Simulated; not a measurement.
Li3P, BiF3 type, relaxed with r2SCAN: the symmetry is Fm-3m (No. 225, cubic); conventional cell a = 5.931 Å, 13.04 Å³ an atom. Li has 4 Li at 2.57 Å and 4 P at 2.57 Å; Li has 8 Li at 2.57 Å and 6 P at 2.97 Å; P has 14 Li at 2.57–2.97 Å. One-shot G0W0@PBE in a PAW code on a 4×4×4 mesh (contour deformation, no spin-orbit coupling), from a PBE gap of 1.497 eV over the mesh points (the G0W0 gap is indirect on the mesh); the number N of bands summed and the screening cutoff rise together. No spin polarisation and no zero-point or thermal motion; the cell was built from a prototype and may be hypothetical.

```csv
N,cutoff (eV),1000/N,G0W0 gap (eV)
91,80,10.989,2.194
203,140,4.926,2.311
```

Task: Lay a straight line in 1000/N through these rows.

Result: The slope is -0.0193 eV per unit of 1000/N and the intercept 2.406 eV.

Task: Predict the gap at N = 367 (210 eV).

Result: 2.406 + (-0.0193) × 2.725 = 2.353 eV; the run gives 2.364 eV, +0.011 eV from the line.

Task: With that run's result added, what limit do the last two rows suggest?

Result: Their slope is (2.364 − 2.311)/(2.725 − 4.926) = -0.0241, which meets 1/N = 0 at 2.43 eV, against 2.406 eV from the first line. The slope steepens, so 1/N isn't yet asymptotic and the true limit probably lies higher still; the k mesh isn't extrapolated.

Run times: 3 timed runs behind this (inputs of 4 atoms) took 20 s to 1.9 min of wall time each, on 2 threads (processor not recorded). Launch command: `dft run input.yaml --threads 2 --pin off --max-ram 3686MiB --backend cpu --events-out ev --progress --plain --runs-dir out`. The program was a development build.
